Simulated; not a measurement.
# What DFT gives for LaAs2

```yaml
crystal:
  lattice:
    - [-0.00390, 3.70962, 0.00091]
    - [5.09650, -1.86020, 0.00250]
    - [-0.93407, 1.85397, -7.37737]
  atoms:
    - { symbol: La, position: [0.19404, 0.10870, 0.79651] }
    - { symbol: La, position: [0.86365, 0.88070, 0.19001] }
    - { symbol: As, position: [0.38468, 0.69290, 0.90257] }
    - { symbol: As, position: [0.61175, 0.30730, 0.11652] }
    - { symbol: As, position: [0.84957, 0.25792, 0.55174] }
    - { symbol: As, position: [0.14872, 0.76103, 0.47965] }
```

Method: PBE, no spin polarisation; PAW, plane waves to 420 eV, 5×4×3 (shifted by 0, 0.5, 0 steps) mesh, fermi-dirac occupations (width 0.1 eV), atoms fixed.

(1) What does the stress say?

(2) Metal or insulator?

(3) What is the formation energy?

(4) What do density and ELF say about some of the short contacts?

Origin: a cell with some sites substituted, so it need not be a known compound. Caveats: many states at the Fermi level without spin polarisation, so a magnetic state may lie lower; the k mesh is coarse if the cell is a metal; atoms or cell far from equilibrium; f levels without a U or exact exchange are poorly placed.

Answers

(1) The pressure is 13.0 GPa (compression positive), so with the atoms held at these fractions the cell would first expand; the forces are large, so a full relaxation may end otherwise. The principal stresses 8.3, 14.0, 16.6 GPa differ, so its shape would change too.

(2) It is a metal, with about 5.5 states/eV a cell as the mean within 0.25 eV of the Fermi level, mostly As p (66 %) and La d (22 %).

(3) -0.23 eV an atom against the elements' usual phases (free molecules for gases, crystals otherwise, with no correction for O₂ or N₂), so it is bound against them; other compounds may still compete. Relaxing would lower it.

(4) La–As at 2.67 Å: least valence density 0.45 e/Å³ and ELF 0.42 there. As–As at 2.68 Å: least valence density 0.36 e/Å³ and ELF 0.62 there. La–La at 3.28 Å: least valence density 0.13 e/Å³ and ELF 0.04 there. These are pseudo-fields; inside the PAW spheres they differ from the all-electron ones.

Cost: the run behind this (6 atoms in its input) needed 10 s (wall time) on 2 threads (processor not recorded). The program was a development build.
